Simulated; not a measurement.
# Relaxation path: LaSe (CsCl type)

DFT, PBEsol, PAW with the program's default frozen-core files, scalar-relativistic; a Γ-centred 11×11×11 k mesh, Fermi–Dirac smearing of 0.1 eV, no spin polarisation. The run relaxes cell and atoms at a target pressure of 0 GPa.

Command: `dft run input.yaml --threads 1 --pin off --max-ram 2048MiB --backend cpu --events-out ev --progress --plain --runs-dir out` It took 15 s on 1 thread of Arm Neoverse V1, on a shared host, peak memory 0.34 GiB.

PAW: frozen-core files, cutoff 420 eV; forces are relaxed below 0.005 eV/Å.

Each step lists its free energy a cell above the last geometry, the pressure, the cell vectors (Å), and Cartesian positions (Å) with forces (eV/Å).

The first step:

```
step 1  dF = 58.95 meV  P = 6.20 GPa
  cell 3.5698 0.0000 0.0000  0.0000 3.5698 0.0000  0.0000 0.0000 3.5698
  La 0.0000 0.0000 0.0000   0.0000 0.0000 0.0000
  Se 1.7849 1.7849 1.7849   0.0000 0.0000 0.0000
```

Spin–orbit coupling is left out, which matters for the heavy atoms. The PAW files were made under PBE.

The symmetry of the start is kept and no stability test is made, so the end need not be the stable phase.

**Question.** Where does the relaxation end, and by which steps?

**Answer.** After 4 geometries, with conventional a, b, c = 3.653, 3.653, 3.653 Å, at 24.378 Å³/atom (+7.18 % against the start) in space group Pm-3m, with a shortest distance of 3.164 Å. The further steps:
```
step 2  dF = 50.00 meV  P = -4.48 GPa
  cell 3.7349 0.0000 0.0000  0.0000 3.7349 0.0000  0.0000 0.0000 3.7349
  La 0.0000 0.0000 0.0000   0.0000 0.0000 0.0000
  Se 1.8674 1.8674 1.8674   0.0000 0.0000 0.0000
step 3  dF = 0.68 meV  P = -0.57 GPa
  cell 3.6620 0.0000 0.0000  0.0000 3.6620 0.0000  0.0000 0.0000 3.6620
  La 0.0000 0.0000 0.0000   0.0000 0.0000 0.0000
  Se 1.8310 1.8310 1.8310   0.0000 0.0000 0.0000
step 4  dF = 0.00 meV  P = -0.03 GPa
  cell 3.6532 0.0000 0.0000  0.0000 3.6532 0.0000  0.0000 0.0000 3.6532
  La 0.0000 0.0000 0.0000   0.0000 0.0000 0.0000
  Se 1.8266 1.8266 1.8266   0.0000 0.0000 0.0000
step 5  dF = -0.21 meV  P = -0.02 GPa  (same geometry on a basis chosen anew; earlier energies don't compare to the last digit)
  cell 3.6532 0.0000 0.0000  0.0000 3.6532 0.0000  0.0000 0.0000 3.6532
  La 0.0000 0.0000 0.0000   0.0000 0.0000 0.0000
  Se 1.8266 1.8266 1.8266   0.0000 0.0000 0.0000
```
